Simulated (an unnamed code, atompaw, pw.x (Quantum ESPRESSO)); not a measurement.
# Equation-of-state test of one PAW (atompaw) potential (Cr)

* Element: chromium
* Generator: atompaw 4.2.0.5
* Type: PAW
* Functional: PBEsol
* Relativity: scalar-relativistic
* Frozen core: [Ar]
* Valence charge: 6
* Reference configuration: 3d5 4s1 4p0
* Partial waves: 4s (bound): rc 2.45 bohr; 4s channel at 2.3 Ry: rc 2.80 bohr; 4p (bound, empty): rc 2.80 bohr; 4p channel at 0.3 Ry: rc 2.80 bohr; 3d (bound): rc 1.40 bohr; 3d channel at 2.95 Ry: rc 1.40 bohr
* Local potential: troulliermartins scheme with l = 3 at 0.5 Ry, radius 2.75 bohr
* Core correction: smooth core density matched at 1.45 bohr
* Augmentation charge: sinc compensation charge, radius 2.50 bohr; PAW radius 2.80 bohr; waves and projectors: custom rrkj gramschmidtortho

Atomic tests: cutoffs needed: 50 Ry and 90 Ry (the cutoffs (Ry, on a coarse ladder) from which the occupation-weighted sum of valence levels, in a spherical-Bessel basis at the reference potential, stays within 10 and 1 mRy of its value at 400 Ry); ghost test: no extra level below or beside the all-electron valence levels (s, p, d, f tested) (spherical-Bessel basis up to 400 Ry, 20 bohr box); lowest eigenvalue of the overlap operator: 0.56 (d channel).

Crystal test: bcc Cr in pw.x 7.5, no spin, 16³ k-points, Fermi–Dirac smearing 0.01 Ry, cutoffs 110/900 Ry. The reference is all-electron LAPW (unnamed code) with the same functional, mesh and smearing; V0 and B0 come from Birch–Murnaghan fits to the pressures at five volumes. Errors are pseudo minus all-electron; Δ is the rms difference of the E(V) curves that follow from these fits, minima aligned, over ±6 % about the mean V0. Mesh and smearing are coarse, so the numbers serve the comparison and aren't converged zero-temperature values; the lattice is a test structure that the element need not adopt. Spin polarisation and strong correlation are left out, which matters for this element.

All-electron: a0 = 2.815 Å (V0 = 11.15 Å³/atom), B0 = 280.5 GPa.

**Question.** How far does the potential miss the all-electron equation of state?

**Answer.** mean pressure error (GPa): -7.77; a0 (Å): 2.789; a0 error (%): -0.94; B0 error (%): +4.6; Δ (meV/atom): 19.4. The largest radius (2.80 bohr) exceeds half the bond length (2.31 bohr), so the spheres overlap, which is one possible source of error among others. This is a poor potential for the solid.

| V (Å³/atom) | P all-electron (GPa) | P pseudo (GPa) |
| --- | --- | --- |
| 10.618 | 15.28 | 6.41 |
| 10.898 | 6.82 | -1.48 |
| 11.177 | -0.61 | -8.35 |
| 11.456 | -7.12 | -14.33 |
| 11.736 | -12.84 | -19.56 |

**Question.** At the middle volume, how do free energy and pressure move when the wave cutoff is lowered (ecutrho held at 900 Ry)?

**Answer.**

| cutoff (Ry) | shift of F (meV/atom) | shift of P (GPa) |
| --- | --- | --- |
| 50 | +107.0 | -11.13 |
| 66 | +20.1 | +0.08 |
| 88 | +2.3 | -0.37 |

The run at the middle volume (145 k-points, 10 iterations) took about 29 s on one core of a shared host (AMD EPYC 9R14, 96 threads, 370 GiB, load 41).
